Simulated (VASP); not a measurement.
# CaSi2 (R-3m) in VASP: further runs

The runs below take CaSi2 through relaxation of cell and atoms, with PBEsol.

Everything below comes from runs of VASP 6.6.1. Logs are shortened: lines on timing, memory, paths and dates and some standing lists are left out, and cuts for length are marked.

## Step 1: Starting point

The structure is trigonal, space group R-3m (No. 166). The conventional cell has a = 3.891 Å, b = 3.891 Å, c = 15.409 Å, α = 90.00°, β = 90.00°, γ = 120.00°. Around Ca (site symmetry -3m) lie 8 Si at 3.03 to 3.10 Å. Si (site symmetry 3m) has 3 Si at 2.49 Å as nearest neighbours.

The cell was built by a generator and needn't be a form met in nature.

## Step 2: Relaxation of cell and atoms, PBEsol

Input file INCAR:

```
SYSTEM = CaSi2
ALGO = Normal ; EDIFF = 1E-6
EDIFFG = -0.01 ; ENCUT = 600
GGA = PS ; IBRION = 2
ISIF = 3 ; ISMEAR = 0
LASPH = .True. ; LCHARG = .False.
LREAL = .False. ; LWAVE = .False.
NELM = 80 ; NSW = 90
PREC = Accurate ; SIGMA = 0.03
```

Input file KPOINTS:

```
k-points
0
Gamma
  12 12 10
  0 0 0
```

Input file POSCAR:

```
CaSi2
1.0
    1.9455198200      1.1232463900      5.1362886300
   -1.9455198200      1.1232463900      5.1362886300
    0.0000000000     -2.2464927900      5.1362886300
Ca Si
1 2
Direct
    0.0000000000      0.0000000000      0.0000000000
    0.7985240000      0.7985240000      0.7985240000
    0.2014760000      0.2014760000      0.2014760000
```

Potentials or basis: VASP PAW PBE potentials, release 64 (Ca_sv, Si).

Started as:

```sh
$ cat potpaw_PBE.64/Ca_sv/POTCAR potpaw_PBE.64/Si/POTCAR > POTCAR
$ mpirun -np 1 vasp_std > vasp.out
```

OUTCAR:

```text
SYSTEM = CaSi2
   EDIFF = 1E-6
   EDIFFG = -0.01
   ENCUT = 600
   GGA = PS
   IBRION = 2
   ISIF = 3
   ISMEAR = 0
   LASPH = .True.
   LREAL = .False.
   NELM = 80
   NSW = 90
   PREC = Accurate

 ion  position               nearest neighbor table
   1  0.000  0.000  0.000-   2 3.03   2 3.03   3 3.03   3 3.03   2 3.03   3 3.03   3 3.10   2 3.10

   2  0.799  0.799  0.799-   3 2.49   3 2.49   3 2.49   1 3.03   1 3.03   1 3.03   1 3.10
   3  0.201  0.201  0.201-   2 2.49   2 2.49   2 2.49   1 3.03   1 3.03   1 3.03   1 3.10

  LATTYP: Found a trigonal (rhomboedric) cell.
 ALAT       =     5.6060851504
 COS(alpha) =     0.7591304310

  Lattice vectors:

 A1 = (   1.9455198200,   1.1232463900,   5.1362886300)
 A2 = (  -1.9455198200,   1.1232463900,   5.1362886300)
 A3 = (   0.0000000000,  -2.2464927900,   5.1362886300)

Analysis of symmetry for initial positions (statically):
=====================================================================
 Subroutine PRICEL returns:
 Original cell was already a primitive cell.

 Routine SETGRP: Setting up the symmetry group for a
 trigonal (rhombohedral) supercell.

 Subroutine GETGRP returns: Found 12 space group operations
 (whereof 12 operations were pure point group operations)
 out of a pool of 12 trial point group operations.

The static configuration has the point symmetry D_3d.

Analysis of symmetry for dynamics (positions and initial velocities):
=====================================================================
 Subroutine PRICEL returns:
 Original cell was already a primitive cell.

 Routine SETGRP: Setting up the symmetry group for a
 trigonal (rhombohedral) supercell.

 Subroutine GETGRP returns: Found 12 space group operations
 (whereof 12 operations were pure point group operations)
 out of a pool of 12 trial point group operations.

The dynamic configuration has the point symmetry D_3d.

 Subroutine INISYM returns: Found 12 space group operations
 (whereof 12 operations are pure point group operations),
 and found     1 'primitive' translations

----------------------------------------------------------------------------------------

                                     Primitive cell

  volume of cell :      67.3459

  direct lattice vectors                    reciprocal lattice vectors
     1.945519820  1.123246390  5.136288630     0.257000723  0.148379436  0.064897703
    -1.945519820  1.123246390  5.136288630    -0.257000723  0.148379436  0.064897703
     0.000000000 -2.246492790  5.136288630     0.000000000 -0.296758873  0.064897703

  length of vectors
     5.606085150  5.606085150  5.606085153     0.303772185  0.303772185  0.303772185

  position of ions in fractional coordinates (direct lattice)
     0.000000000  0.000000000  0.000000000
     0.798524000  0.798524000  0.798524000
     0.201476000  0.201476000  0.201476000

  ion indices of the primitive-cell ions
   primitive index   ion index
                 1           1
                 2           2
                 3           3

----------------------------------------------------------------------------------------

 KPOINTS: k-points

Automatic generation of k-mesh.
 Grid dimensions read from file:
 generate k-points for:   12   12   10

 Generating k-lattice:

  Cartesian coordinates                     Fractional coordinates (reciprocal lattice)
     0.021416727  0.012364953  0.005408142     0.083333333  0.000000000  0.000000000
    -0.021416727  0.012364953  0.005408142     0.000000000  0.083333333  0.000000000
     0.000000000 -0.029675887  0.006489770     0.000000000  0.000000000  0.100000000

  Length of vectors
     0.025314349  0.025314349  0.030377218

  Shift w.r.t. Gamma in fractional coordinates (k-lattice)
     0.000000000  0.000000000  0.000000000

 -----------------------------------------------------------------------------
|                                                                             |
|           W    W    AA    RRRRR   N    N  II  N    N   GGGG   !!!           |
|           W    W   A  A   R    R  NN   N  II  NN   N  G    G  !!!           |
|           W    W  A    A  R    R  N N  N  II  N N  N  G       !!!           |
|           W WW W  AAAAAA  RRRRR   N  N N  II  N  N N  G  GGG   !            |
|           WW  WW  A    A  R   R   N   NN  II  N   NN  G    G                |
|           W    W  A    A  R    R  N    N  II  N    N   GGGG   !!!           |
|                                                                             |
|     Your reciprocal lattice and k-lattice belong to different lattice       |
|     classes:                                                                |
|                                                                             |
|        The reciprocal lattice is rhombohedral (trigonal),                   |
|        whereas your k-lattice is base-centered monoclinic.                  |
|                                                                             |
|     Results are often still useful ...                                      |
|                                                                             |
 -----------------------------------------------------------------------------

 WARNING: IBZKPT: internal override: KBLOWUP is changed to .FALSE.
      ... skipping the blow-up phase ...

 Subroutine IBZKPT returns following result:
 ===========================================

 Found    391 irreducible k-points:

 Following reciprocal coordinates:
            Coordinates               Weight
  0.000000  0.000000  0.000000      1.000000
  0.083333  0.000000 -0.000000      4.000000
  0.166667  0.000000 -0.000000      4.000000
  0.250000  0.000000  0.000000      4.000000
  0.333333  0.000000 -0.000000      4.000000
  0.416667  0.000000 -0.000000      4.000000
[... 16 lines left out ...]
  0.500000  0.166667 -0.000000      8.000000
 -0.416667  0.166667 -0.000000      4.000000
 [... further k-points ...]
   k-points           NKPTS =    391   k-points in BZ     NKDIM =    391   number of bands    NBANDS=     13
   number of dos      NEDOS =    301   number of ions     NIONS =      3
   total plane-waves  NPLWV = 110592
   dimension x,y,z NGX =    48 NGY =   48 NGZ =   48
   dimension x,y,z NGXF=    96 NGYF=   96 NGZF=   96
   ions per type =               1   2
   NGX,Y,Z   is equivalent  to a cutoff of  14.23, 14.23, 14.23 a.u.
   NGXF,Y,Z  is equivalent  to a cutoff of  28.47, 28.47, 28.47 a.u.
 SYSTEM =  CaSi2
   PREC   = accura    normal or accurate (medium, high low for compatibility)
   ISTART =      0    job   : 0-new  1-cont  2-samecut
   ICHARG =      2    charge: 1-file 2-atom 10-const
   ISPIN  =      1    spin polarized calculation?
   LNONCOLLINEAR =      F non collinear calculations
   LSORBIT =      F    spin-orbit coupling
   LASPH  =      T    aspherical Exc in radial PAW
   ENCUT  =  600.0 eV  44.10 Ry    6.64 a.u.  11.20 11.20 11.20*2*pi/ulx,y,z
   NELM   =     80;   NELMIN=  2; NELMDL= -5     # of ELM steps
   EDIFF  = 0.1E-05   stopping-criterion for ELM
   LREAL  =      F    real-space projection
   EDIFFG = -.1E-01   stopping-criterion for IOM
   NSW    =     90    number of steps for IOM
   IBRION =      2    ionic relax: 0-MD 1-quasi-New 2-CG
   NFREE  =      1    steps in history (QN), initial steepest desc. (CG)
   ISIF   =      3    stress and relaxation
   ISYM   =      2    0-nonsym 1-usesym 2-fastsym
   POTIM  = 0.5000    time-step for ionic-motion
   TEBEG  =    0.0;   TEEND  =   0.0 temperature during run
   PSTRESS=    0.0 pullay stress
   NELECT =      18.0000    total number of electrons
   NUPDOWN=      -1.0000    fix difference up-down
   EMIN   =  10.00;   EMAX   =-10.00  energy-range for DOS
   EFERMI =   0.00;   METHOD = LEGACY
   ISMEAR =     0;   SIGMA  =   0.03  broadening in eV -4-tet -1-fermi 0-gaus
   EFERMI_NEDOS =   21; number of points for ismear=-14 and -15
   IALGO  =     38    algorithm
   IMIX   =      4    mixing-type and parameters
     AMIX     =   0.40;   BMIX     =  1.00
     AMIX_MAG =   1.60;   BMIX_MAG =  1.00
  volume/ion in A,a.u.               =      22.45       151.49
  Fermi-wavevector in a.u.,A,eV,Ry     =   1.054537  1.992786 15.130339  1.112049
  Thomas-Fermi vector in A             =   2.189701
   LORBIT       =      0    0 simple, 1 ext, 2 COOP (PROOUT), +10 PAW based schemes
   GGA     = PS    functional components
   LHFCALC =     F    Hartree Fock is set to
   AEXX    =    0.0000 exact exchange contribution
   IVDW    =     0    specifies the selected vdW correction
   LEPSILON=     F    determine dielectric tensor
   LRPA    =     F    only Hartree local field effects (RPA)
 conjugate gradient relaxation of ions
 non-spin polarized calculation
 Gauss-broadening in eV      SIGMA  =   0.03
  energy-cutoff  :      600.00
  volume of cell :       67.35
 maximum number of plane-waves:      2276
 NGX is ok and might be reduce to    48
   NGX = 23   NGY = 23   NGZ = 23

--------------------------------------- Ionic step        1  -------------------------------------------

 number of electron      18.0000000 magnetization

 Free energy of the ion-electron system (eV)
  ---------------------------------------------------
  ext. energy  EPLUGINS =         0.00000000
  ---------------------------------------------------
  free energy    TOTEN  =       -14.79961097 eV

  energy without entropy =      -14.79917436  energy(sigma->0) =      -14.79939266

------------------------ aborting loop because EDIFF is reached ----------------------------------------

  FORCE on cell =-STRESS in cart. coord.  units (eV):
  Direction    XX          YY          ZZ          XY          YZ          ZX
  --------------------------------------------------------------------------------------
  -------------------------------------------------------------------------------------
  Total       -1.2790663     -1.2790664     -0.1121604      0.0000000      0.0000000      0.0000000
  in kB      -30.4293231    -30.4293232     -2.6683254      0.0000000      0.0000000      0.0000000
  external PRESSURE =     -21.1756573 kB  Pullay stress =       0.0000000 kB
[... 170 lines left out ...]
  energy  without entropy=      -14.8718248778  energy(sigma->0) =      -14.87206442

--------------------------------------- Ionic step        6  -------------------------------------------

 number of electron      18.0000000 magnetization

 Free energy of the ion-electron system (eV)
  ---------------------------------------------------
  ext. energy  EPLUGINS =         0.00000000
  ---------------------------------------------------
  free energy    TOTEN  =       -14.87238796 eV

  energy without entropy =      -14.87190760  energy(sigma->0) =      -14.87214778

 E-fermi :   5.3253     XC(G=0):  -9.5714

 val. band max:        5.3228303111   @ k =  -0.2500  -0.2500   0.2000
 cond. band min:       5.3279806660   @ k =  -0.2500   0.1667   0.1000
 fundamental gap:      0.0051503549
 Fermi energy:         5.3253450097

 k-point     1 :       0.0000    0.0000    0.0000
  band No.  band energies     occupation
      1     -35.3977      2.00000
      2     -16.5437      2.00000
      3     -16.4660      2.00000
      4     -16.4660      2.00000
      5      -5.9592      2.00000
      6       1.0373      2.00000
      7       2.8777      2.00000
      8       4.3777      2.00000
      9       4.3777      2.00000
     10       7.4113      0.00000
     11       8.2892      0.00000
     12       8.2993      0.00000
     13       8.3046      0.00000
[... 353 lines left out ...]
 k-point    24 :      -0.4167    0.1667   -0.0000
  band No.  band energies     occupation
      1     -35.3821      2.00000
      2     -16.6158      2.00000
      3     -16.5297      2.00000
      4     -16.5139      2.00000
      5      -3.3238      2.00000
      6      -1.9008      2.00000
      7       1.5673      2.00000
      8       3.0387      2.00000
      9       3.5305      2.00000
     10       5.4244      0.00000
     11       7.7018      0.00000
     12       8.2914      0.00000
     13       8.9555      0.00000

 [... further k-points ...]

------------------------ aborting loop because EDIFF is reached ----------------------------------------

  FORCE on cell =-STRESS in cart. coord.  units (eV):
  Direction    XX          YY          ZZ          XY          YZ          ZX
  --------------------------------------------------------------------------------------
  -------------------------------------------------------------------------------------
  Total       -0.0256479     -0.0256479     -0.0229303      0.0000000      0.0000000      0.0000000
  in kB       -0.6242691     -0.6242691     -0.5581220      0.0000000      0.0000000      0.0000000
  external PRESSURE =      -0.6022201 kB  Pullay stress =       0.0000000 kB
[... 18 lines left out ...]
  FREE ENERGIE OF THE ION-ELECTRON SYSTEM (eV)
  ---------------------------------------------------
  free  energy   TOTEN  =       -14.8723879619 eV

  energy  without entropy=      -14.8719075953  energy(sigma->0) =      -14.87214778

 reached required accuracy - stopping structural energy minimisation
```

It took 33 min on 1 thread of Intel Xeon Platinum 8259CL at 2.50GHz (Skylake/Cascade Lake), shared host; peak memory 0.69 GiB.

What came out:

```yaml
Free_energy: -14.8724 eV
Relaxed_volume: 21.94 Å³/atom
Relaxed_cell: a = 5.675 Å, b = 5.675 Å, c = 5.675 Å, α = 39.25°, β = 39.25°, γ = 39.25°
Space_group_after_relaxing_to_0.05_Å: R-3m (No. 166)
Energy_gained_by_relaxing: 24.3 meV/atom
Ionic_steps: 6
Pressure_after_relaxing: -0.1 GPa
Largest_force_after_relaxing: 0.009 eV/Å
Band_gap_on_the_k_mesh: none (metal or under the smearing width)
```

Forces on the atoms (eV/Å):
```
Ca   0.000  0.000  0.000
Si   0.000  0.000  0.009
Si   0.000  0.000 -0.009
```

The path:
| step | energy change (eV) | largest force (eV/Å) | pressure (GPa) | volume (Å³) |
| --- | --- | --- | --- | --- |
| 1 | 0.0000 | 0.7478 | -2.12 | 67.35 |
| 2 | -0.0586 | 0.2139 | 1.09 | 64.49 |
| 3 | -0.0587 | 0.1801 | 1.31 | 64.32 |
| 4 | -0.0722 | 0.0271 | 0.37 | 65.38 |
| 5 | -0.0727 | 0.0106 | 0.16 | 65.64 |
| 6 | -0.0728 | 0.0092 | -0.06 | 65.83 |

Final structure:
```
Ca Si
1.0
     1.90604    1.10045    5.23041
    -1.90604    1.10045    5.23041
     0.00000   -2.20091    5.23041
Ca Si
1 2
Direct
  0.00000 0.00000 0.00000
  0.80227 0.80227 0.80227
  0.19773 0.19773 0.19773
```

Levels at points of the mesh, in eV from the Fermi level:
```
           k point  band 7  band 8  band 9  band 10  band 11  band 12
(0.00, 0.00, 0.00)   -2.45   -0.95   -0.95     2.09     2.96     2.97
(0.50, 0.00, 0.00)   -2.43   -2.43   -1.82    -0.09     0.77     3.59
(0.50, 0.50, 0.00)   -3.43   -2.21   -1.86    -0.02     2.21     3.18
(0.50, 0.50, 0.50)   -0.59   -0.59    0.44     1.47     1.71     1.71
```

Caveat: the PAW data sets were made with another functional, which shifts forces and pressure a little.

[end of part 1 of 2]
